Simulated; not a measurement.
## Is this PrMg3 structure stable?

The cell was reached from a generator's guess, though it ends in a space group that the Crystallography Open Database lists for this formula.

Level of theory: DFT PBE, scalar-relativistic, plane waves, PAW, and for the lanthanide a 4f-in-core norm-conserving potential. Settings of the last relaxation (4-atom cell): 660 eV, 12×12×12 k points, Gaussian smearing of 0.10 eV, no spin polarisation.

```cif
data_structure
_symmetry_space_group_name_H-M 'P 1'
_symmetry_Int_Tables_number 1
_cell_length_a 5.2582
_cell_length_b 5.2582
_cell_length_c 5.2582
_cell_angle_alpha 60.000
_cell_angle_beta 60.000
_cell_angle_gamma 60.000
_cell_volume 102.80
loop_
_atom_site_label
_atom_site_type_symbol
_atom_site_fract_x
_atom_site_fract_y
_atom_site_fract_z
_atom_site_occupancy
Pr1 Pr 0.00000 0.00000 0.00000 1
Mg1 Mg 0.25000 0.25000 0.25000 1
Mg2 Mg 0.75000 0.75000 0.75000 1
Mg3 Mg 0.50000 0.50000 0.50000 1
```

The zero of energy is the elements' standard structures at the same level; no fitted shifts are applied.

Question: These tests were run: energy against the elements; phonons at Γ. What do they show?

Answer:

```
                       test                        result
energy against the elements                 −0.13 eV/atom
               phonons at Γ  lowest optical mode 160 cm⁻¹
```

It fails none of these tests. Whether a mixture of other phases lies lower isn't tested here. Phonons away from Γ weren't computed.

The run for the phonons used a 12×12×12 k mesh and Fermi–Dirac smearing of 0.15 eV.

The lanthanide is trivalent by construction, without f bands, f moments or other valences. The reference runs of the other elements, and any phases without the lanthanide, used 420 eV, which shifts energies against them by under 10 meV/atom. The lanthanide's reference is the lowest of its hcp, dhcp and fcc cells.

Wall times, where recorded: PBE single point (4 atoms), 3.7 s; PBE cell relaxation (2 runs, 4 atoms), 18 to 56 s each; PBE phonon run, 17 min. They ran on one thread of Intel Xeon at 2.5 GHz (Skylake/Cascade Lake). Launch command: `dft run input.yaml --threads 1 --pin off --max-ram 2560MiB --backend cpu --events-out ev --progress --plain --runs-dir out`. The times give a sense of scale, and aren't a controlled comparison. The hosts were shared with other jobs. The program was a development build.
